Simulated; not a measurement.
CrN, 4 atoms in the cell. The structure is cubic, space group Pm-3m (No. 221). Conventional cell: a = 2.606 Å, b = 2.606 Å, c = 2.606 Å, α = 90.00°, β = 90.00°, γ = 90.00°. Around Cr (site symmetry m-3m) lie 8 N at 2.26 Å. N (site symmetry m-3m) has 8 Cr at 2.26 Å as nearest neighbours. The cell comes from a database or a generator and needn't be the stable form of this composition. The cell isn't the ideal one: another cell of the same crystal, with 4 atoms.

- Program: an electronic-structure code
- Task: single point
- Functional: PBEsol
- Potentials or basis: built-in PAW
- Cutoff: 420 eV (not typed: the program's choice for these potentials)
- k mesh: 6 × 6 × 6
- Occupations: gaussian, width 0.05 eV
- Spin: collinear spin, ferrimagnetic start
- Starting moments: [3.0, -1.5, 0.0, 0.0] μB
- Hubbard terms: Cr d U = 2 eV
- Hubbard projectors: ortho-atomic (the default)
- Double counting: fll (the default)

Potentials or basis: built-in PAW.

The run is started by

```bash
$ dft run input.yaml --threads 2 --pin off --max-ram 5632MiB --backend cpu --events-out ev --progress --plain --runs-dir out
```

Hardware: 2 threads of Intel(R) Xeon(R) Processor @ 2.70GHz, on a shared host.

Problem. Estimate the wall time of this run.

Solution. It took 12 s on 2 threads of Intel(R) Xeon(R) Processor @ 2.70GHz, on a shared host, peak memory 0.42 GiB. Counts: scf iterations 30, plane waves 701, k points 16, bands 26.
